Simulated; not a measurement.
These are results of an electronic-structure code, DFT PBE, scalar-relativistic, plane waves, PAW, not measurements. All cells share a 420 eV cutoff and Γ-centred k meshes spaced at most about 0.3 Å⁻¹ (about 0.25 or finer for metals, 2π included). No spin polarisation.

These are static total energies at zero pressure.

Two forms of Y2Si3O were relaxed alike.

A.

```cif
data_structure
_symmetry_space_group_name_H-M 'C2/m'
_symmetry_Int_Tables_number 12
_cell_length_a 9.1240
_cell_length_b 3.4311
_cell_length_c 7.6319
_cell_angle_alpha 90.000
_cell_angle_beta 96.283
_cell_angle_gamma 90.000
_cell_volume 237.49
loop_
_atom_site_label
_atom_site_type_symbol
_atom_site_symmetry_multiplicity
_atom_site_Wyckoff_symbol
_atom_site_fract_x
_atom_site_fract_y
_atom_site_fract_z
_atom_site_occupancy
Y1 Y 4 i 0.94200 0.50000 0.78901 1
Si1 Si 4 i 0.79100 0.50000 0.40211 1
Si2 Si 2 c 0.00000 0.00000 0.50000 1
O1 O 2 a 0.00000 0.00000 0.00000 1
```

B.

```cif
data_structure
_symmetry_space_group_name_H-M 'P-3m1'
_symmetry_Int_Tables_number 164
_cell_length_a 4.0357
_cell_length_b 4.0357
_cell_length_c 7.3237
_cell_angle_alpha 90.000
_cell_angle_beta 90.000
_cell_angle_gamma 120.000
_cell_volume 103.30
loop_
_atom_site_label
_atom_site_type_symbol
_atom_site_symmetry_multiplicity
_atom_site_Wyckoff_symbol
_atom_site_fract_x
_atom_site_fract_y
_atom_site_fract_z
_atom_site_occupancy
Y1 Y 2 d 0.66667 0.33333 0.82246 1
Si1 Si 2 d 0.66667 0.33333 0.41268 1
Si2 Si 1 b 0.00000 0.00000 0.50000 1
O1 O 1 a 0.00000 0.00000 0.00000 1
```

Question: Which would you expect to be lower, and how large is the difference?

Answer: A is lower, by 255 meV/atom. A has space group C2/m (No. 12), 19.8 Å³/atom and no gap on its mesh; B has space group P-3m1 (No. 164), 17.2 Å³/atom and no gap. Counting Si or Y atoms around O (for each partner element, those within 1.25 times its shortest distance or 1.15 times the sum of covalent radii, where it is the nearest in units of that sum or under 1.3), A has O 4 and B has O 6. A holds Si–Si chains (shortest 2.45 Å); B holds Si–Si nets (shortest 2.42 Å). The lower one is the more open, so pressure narrows the difference. In A, around Y lie 2 O at 2.37 Å and 6 Si at 2.89–3.12 Å; Si on a site of symmetry m has 2 Si at 2.45 Å, 2 Si at 2.61 Å, 1 Si at 2.84 Å and 4 Y at 2.97–3.12 Å; around O lie 4 Y at 2.37 Å; 1 more site not described. In B, Y is surrounded by 3 O at 2.67 Å, 4 Si at 2.90–3.00 Å, 3 Si at 3.32 Å and 3 Y at 3.49 Å; Si on a site of symmetry 3m has 3 Si at 2.42 Å, 3 Si at 2.66 Å and 4 Y at 2.90–3.00 Å; around O lie 6 Y at 2.67 Å; 1 more site not described. Origin: A, invented, then shaken at random and relaxed again; B, invented. Shaken at random and relaxed again, B falls into A, 255 meV/atom lower, so it is a saddle point or a shallow minimum.

Cells without such a test can be saddle points.
